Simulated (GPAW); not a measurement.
# CuO (F-43m) in GPAW: convergence with plane-wave cutoff (eV)

Aim: find how far plane-wave cutoff (eV) must go before the results for CuO settle, at r2SCAN. This setting moves, with any that are tied to it; all else stays.

Program: GPAW 26.7.0. These are calculated values, not measurements. Logs are shortened: lines on timing, memory, paths and dates and some standing lists are left out, and cuts for length are marked. The log counts tension as positive stress, the text compression.

### 1 The crystal as given

It takes space group F-43m (No. 216, cubic). The conventional cell has a = 4.655 Å, b = 4.655 Å, c = 4.655 Å, α = 90.00°, β = 90.00°, γ = 90.00°. Cu (site symmetry -43m) is surrounded by 4 O at 2.02 Å. Around O (site symmetry -43m) lie 4 Cu at 2.02 Å.

Measurements of this composition are mostly on another form, of space group No. 15.

### 2 With plane-wave cutoff (eV) 300

The input, run.py:

```python
from ase import Atoms
from ase.dft.bandgap import bandgap
from ase.io import write
from ase.units import GPa
from gpaw import GPAW, PW

atoms = Atoms(['Cu', 'O'],
              cell=[[0.0, 2.32725273, 2.32725273],
                    [2.32725273, 0.0, 2.32725273],
                    [2.32725273, 2.32725273, 0.0]],
              scaled_positions=[[0.0, 0.0, 0.0],
                                [0.25, 0.25, 0.25]],
              pbc=True)

calc = GPAW(mode=PW(300),
            xc='MGGA_X_R2SCAN+MGGA_C_R2SCAN',
            kpts={'size': (10, 10, 10), 'gamma': True},
            occupations={'name': 'fermi-dirac', 'width': 0.05},
            nbands=19,
            convergence={'density': 1e-05, 'energy': 1e-05},
            maxiter=100,
            txt='gpaw.txt')
atoms.calc = calc
energy = atoms.get_potential_energy()
forces = atoms.get_forces()
stress = atoms.get_stress()
calc.write('gs.gpw')
write('result.traj', atoms)
print(f'Energy: {energy:.6f} eV')
print('Forces (eV/A):')
print(forces.round(4))
print('Stress (GPa):', (stress / GPa).round(3))
print('Fermi level:', round(calc.get_fermi_level(), 4), 'eV')
print(f'Gap: {bandgap(calc)[0]:.4f} eV, direct: {bandgap(calc, direct=True)[0]:.4f} eV')
```

Potentials or basis: GPAW PAW data sets (gpaw-data 1.2.1), pw.

Command:

```sh
$ OMP_NUM_THREADS=1 python run.py
```

gpaw.txt:

```text
__  _  _
 | _ |_)|_||  |
 |__||  | ||/\| - 26.7.0

Input parameters:
  mode=PW(ecut=300.0),
  convergence={'density': 1e-05, 'energy': 1e-05},
  kpts=MonkhorstPack(size=(10, 10, 10), gamma=True),
  maxiter=100,
  nbands=19,
  occupations=Occupations(name='fermi-dirac', width=0.05),
  xc=XC(name='MGGA_X_R2SCAN+MGGA_C_R2SCAN')

Diagonalizing LCAO Hamiltonian
Converting LCAO to pw mode

           O

       Cu

Atoms  # Å, Bohr magnetons
|   | symbol |        x |        y |        z |    initial magnetic moments |
|---|--------|----------|----------|----------|-----------------------------|
| 0 |     Cu | 0.000000 | 0.000000 | 0.000000 | ( 0.0000,  0.0000,  0.0000) |
| 1 |      O | 1.163626 | 1.163626 | 1.163626 | ( 0.0000,  0.0000,  0.0000) |

Unit cell  # Å
| periodic |        x |        y |        z |  lengths |    angles |
|----------|----------|----------|----------|----------|-----------|
|      yes | 0.000000 | 2.327253 | 2.327253 | 3.291232 | 60.000000 |
|      yes | 2.327253 | 0.000000 | 2.327253 | 3.291232 | 60.000000 |
|      yes | 2.327253 | 2.327253 | 0.000000 | 3.291232 | 60.000000 |

Number of symmetries: 24
Symmetry operations  # r_c * U_cc + t_c -> r_c
|    | kind |            matrix            |
|----|------|------------------------------|
|  0 |  E   |  1, 0, 0,  0, 1, 0,  0, 0, 1 |
|  1 |  σ   |  1, 0, 0,  0, 0, 1,  0, 1, 0 |
|  2 |  σ   |  1, 0,-1,  0, 1,-1,  0, 0,-1 |
|  3 |  C3  |  1, 0,-1,  0, 0,-1,  0, 1,-1 |
|  4 |  C3  |  1,-1, 0,  0,-1, 1,  0,-1, 0 |
|  5 |  σ   |  1,-1, 0,  0,-1, 0,  0,-1, 1 |
|  6 |  σ   |  0, 1, 0,  1, 0, 0,  0, 0, 1 |
|  7 |  C3  |  0, 1, 0,  0, 0, 1,  1, 0, 0 |
|  8 |  C2  |  0, 1,-1,  1, 0,-1,  0, 0,-1 |
|  9 |  S4  |  0, 1,-1,  0, 0,-1,  1, 0,-1 |
| 10 |  C3  |  0, 0, 1,  1, 0, 0,  0, 1, 0 |
| 11 |  σ   |  0, 0, 1,  0, 1, 0,  1, 0, 0 |
| 12 |  S4  |  0, 0,-1,  1, 0,-1,  0, 1,-1 |
| 13 |  C3  |  0, 0,-1,  0, 1,-1,  1, 0,-1 |
| 14 |  S4  |  0,-1, 1,  1,-1, 0,  0,-1, 0 |
| 15 |  C2  |  0,-1, 1,  0,-1, 0,  1,-1, 0 |
| 16 |  C3  |  0,-1, 0,  1,-1, 0,  0,-1, 1 |
| 17 |  S4  |  0,-1, 0,  0,-1, 1,  1,-1, 0 |
| 18 |  S4  | -1, 1, 0, -1, 0, 1, -1, 0, 0 |
[... 132 lines left out ...]
- Maximum integral of absolute [dens]ity change: 1e-05 electrons / valence electron
- Maximum [total energy] change in last 3 cyles: 1e-05 eV / valence electron
- Maximum integral of absolute [eigenst]ate change: 4e-08 eV^2 / valence electron
maximum number of iterations: 100

SCF iterations
|iter     | |      energy | eigst |  dens |
|---------|-|-------------|-------|-------|
|iter:   1| |  -14.539586 | -0.34 |       |
|iter:   2| |  -10.152451 | -1.36 | -0.93 |
|iter:   3| |   -9.725313 | -2.32 | -1.03 |
|iter:   4| |   -9.693889 | -2.71 | -1.22 |
|iter:   5| |   -9.660698 | -2.91 | -1.51 |
|iter:   6| |   -9.661336 | -3.73 | -2.01 |
|iter:   7| |   -9.661080 | -5.05 | -2.52 |
|iter:   8| |   -9.661032 | -5.31 | -2.85 |
|iter:   9| |   -9.661025c| -7.32 | -3.75 |
|iter:  10| |   -9.661019c| -7.60c| -3.94 |
|iter:  11| |   -9.661018c| -8.74c| -4.41 |
|iter:  12| |   -9.661018c| -8.39c| -5.11c|

Converged in 12 steps
Energy contributions relative to reference atoms: (reference = -47062.304142)

Energy contributions:
  Kinetic:         -23.957403
  Coulomb:          25.592909
  Zero:              0.335885
  External:          0.000000
  Xc:              -11.621656
  Entropy:          -0.021509
  Spinorbit:         0.000000
  ----------------------------
  Free energy:      -9.671773
  Extrapolated:     -9.661018

dipole moment: (-11.130539, -11.130539, -11.130539)  # |e|*Ang

Fermi level: 3.684
Eigenvalues  # (at kpt = [0.000, 0.000, 0.000])
| band index |      eig [eV] | occ [0-2] |
|------------|---------------|-----------|
|          0 |       -17.180 |     2.000 |
|          1 |        -0.975 |     2.000 |
|          2 |        -0.973 |     2.000 |
|          3 |        -0.973 |     2.000 |
|          4 |         1.714 |     2.000 |
|          5 |         1.714 |     2.000 |
|          6 |         4.377 |     0.000 |
|          7 |         4.393 |     0.000 |
|          8 |         4.399 |     0.000 |
|          9 |         4.399 |     0.000 |
|         10 |        18.059 |     0.000 |
|         11 |        18.061 |     0.000 |
|         12 |        18.061 |     0.000 |
|         13 |        24.279 |     0.000 |
|        ... |               |           |
|         18 |        26.576 |     0.000 |

No gap
No difference between direct/indirect transitions

Forces  # eV/Ang
|        x |        y |        z |
|----------|----------|----------|
| -0.00000 |  0.00000 | -0.00000 |  # Cu   0
|  0.00000 | -0.00000 | -0.00000 |  # O    1

Stress tensor  # eV/Ang^3
|         x |         y |         z |
|-----------|-----------|-----------|
|  0.766000 |  0.000000 | -0.000000 |
|  0.000000 |  0.766000 | -0.000000 |
| -0.000000 | -0.000000 |  0.766000 |

# Writing to gs.gpw (mode='')
```

It took 23 s on 1 thread of Arm Neoverse V1, shared host; peak memory 0.21 GiB.

Results:

```yaml
Free_energy: -9.6718 eV
Pressure: -122.7 GPa
Band_gap_on_the_k_mesh: none (metal or under the smearing width)
```

### 3 With plane-wave cutoff (eV) 350

run.py, as its differences from that of step 2:

```diff
@@ -14,3 +14,3 @@
 
-calc = GPAW(mode=PW(300),
+calc = GPAW(mode=PW(350),
             xc='MGGA_X_R2SCAN+MGGA_C_R2SCAN',
```

Potentials or basis: GPAW PAW data sets (gpaw-data 1.2.1), pw.

Command:

```sh
$ OMP_NUM_THREADS=1 python run.py
```

Run time: 28 s. Hardware: 1 thread of Arm Neoverse V1, shared host; peak memory 0.22 GiB.

What came out:

```
Free energy            : -13.0311 eV
Pressure               : -85.6 GPa
Band gap on the k mesh : none (metal or under the smearing width)
```

### 4 With plane-wave cutoff (eV) 400

run.py, as its differences from that of step 3:

```diff
@@ -14,3 +14,3 @@
 
-calc = GPAW(mode=PW(350),
+calc = GPAW(mode=PW(400),
             xc='MGGA_X_R2SCAN+MGGA_C_R2SCAN',
```

Command:

```sh
$ OMP_NUM_THREADS=1 python run.py
```

Wall time 29 s (1 thread of Arm Neoverse V1, shared host); peak memory 0.22 GiB.

What came out:

```yaml
Free_energy: -14.9072 eV
Pressure: -58.9 GPa
Band_gap_on_the_k_mesh: none (metal or under the smearing width)
```

### 5 With plane-wave cutoff (eV) 500

run.py, as its differences from that of step 4:

```diff
@@ -14,3 +14,3 @@
 
-calc = GPAW(mode=PW(400),
+calc = GPAW(mode=PW(500),
             xc='MGGA_X_R2SCAN+MGGA_C_R2SCAN',
```

Command:

```sh
$ OMP_NUM_THREADS=1 python run.py
```

Run time: 62 s. Hardware: 1 thread of Arm Neoverse V1, shared host; peak memory 0.23 GiB.

What came out:

```
Free energy            : -16.4167 eV
Pressure               : -27.0 GPa
Band gap on the k mesh : none (metal or under the smearing width)
```

### 6 With plane-wave cutoff (eV) 600

run.py, as its differences from that of step 5:

```diff
@@ -14,3 +14,3 @@
 
-calc = GPAW(mode=PW(500),
+calc = GPAW(mode=PW(600),
             xc='MGGA_X_R2SCAN+MGGA_C_R2SCAN',
```

Potentials or basis: GPAW PAW data sets (gpaw-data 1.2.1), pw.

Command:

```sh
$ OMP_NUM_THREADS=1 python run.py
```

Wall time 47 s (1 thread of Arm Neoverse V1, shared host); peak memory 0.24 GiB.

It converged, with:

```
Free energy            : -16.7535 eV
Pressure               : -16.8 GPa
Band gap on the k mesh : none (metal or under the smearing width)
```

### 7 With plane-wave cutoff (eV) 700

run.py, as its differences from that of step 6:

```diff
@@ -14,3 +14,3 @@
 
-calc = GPAW(mode=PW(600),
+calc = GPAW(mode=PW(700),
             xc='MGGA_X_R2SCAN+MGGA_C_R2SCAN',
```

Command:

```sh
$ OMP_NUM_THREADS=1 python run.py
```

Run time: 93 s. Hardware: 1 thread of Arm Neoverse V1, shared host; peak memory 0.25 GiB.

Results (log left out):

- Free energy: -16.8393 eV
- Pressure: -14.6 GPa
- Band gap on the k mesh: none (metal or under the smearing width)

### 8 With plane-wave cutoff (eV) 800

run.py, as its differences from that of step 7:

```diff
@@ -14,3 +14,3 @@
 
-calc = GPAW(mode=PW(700),
+calc = GPAW(mode=PW(800),
             xc='MGGA_X_R2SCAN+MGGA_C_R2SCAN',
```

Command:

```sh
$ OMP_NUM_THREADS=1 python run.py
```

Run time: 1.9 min. Hardware: 1 thread of Arm Neoverse V1, shared host; peak memory 0.26 GiB.

The run converged. Its results:

```
Free energy            : -16.8717 eV
Pressure               : -13.8 GPa
Band gap on the k mesh : none (metal or under the smearing width)
```

### 9 With plane-wave cutoff (eV) 1000

run.py, as its differences from that of step 8:

```diff
@@ -14,3 +14,3 @@
 
-calc = GPAW(mode=PW(800),
+calc = GPAW(mode=PW(1000),
             xc='MGGA_X_R2SCAN+MGGA_C_R2SCAN',
```

Potentials or basis: GPAW PAW data sets (gpaw-data 1.2.1), pw.

Command:

```sh
$ OMP_NUM_THREADS=1 python run.py
```

Run time: 1.8 min. Hardware: 1 thread of Arm Neoverse V1, shared host; peak memory 0.28 GiB.

Results (log left out):

| Quantity | Value |
| --- | --- |
| Free energy | -16.8870 eV |
| Pressure | -13.2 GPa |
| Band gap on the k mesh | none (metal or under the smearing width) |

### 10 With plane-wave cutoff (eV) 1200

run.py, as its differences from that of step 9:

```diff
@@ -14,3 +14,3 @@
 
-calc = GPAW(mode=PW(1000),
+calc = GPAW(mode=PW(1200),
             xc='MGGA_X_R2SCAN+MGGA_C_R2SCAN',
```

Command:

```sh
$ OMP_NUM_THREADS=1 python run.py
```

Run time: 3 min. Hardware: 1 thread of Arm Neoverse V1, shared host; peak memory 0.3 GiB.

The run converged. Its results:

```yaml
Free_energy: -16.8885 eV
Pressure: -13.1 GPa
Band_gap_on_the_k_mesh: none (metal or under the smearing width)
```

### 11 Result

```csv
plane-wave cutoff (eV),"energy less the tightest run, at zero smearing (meV/atom)",pressure (GPa),SCF cycles,CPU time (s),peak memory (GiB)
300,3607.91,-122.73,12,23,0.21
350,1928.20,-85.61,13,28,0.22
400,990.62,-58.86,13,29,0.22
500,235.84,-27.01,13,62,0.23
600,67.49,-16.79,13,47,0.24
700,24.61,-14.56,13,93,0.25
800,8.38,-13.75,13,120,0.26
1000,0.75,-13.15,13,110,0.28
1200,0.00,-13.09,13,180,0.3
```

Against the tightest run, the energy stays within 1 meV/atom from 1000 on; the pressure stays within 0.1 GPa from 1000 on. The tightest run that finished is the yardstick and may itself not be fully converged.

Caveats: with this Cu data set, volumes or pressures lay over 1.5 % or 2 GPa off other programs in two to four cells of ten; the PAW data sets were made with another functional, which shifts forces and pressure a little; an odd number of electrons without spin polarisation forces a metal; a magnetic or distorted state may lie lower; the run has no spin polarisation; semilocal functionals often make such compounds metallic where correlation or magnetic order opens a gap, which also shifts bond lengths.
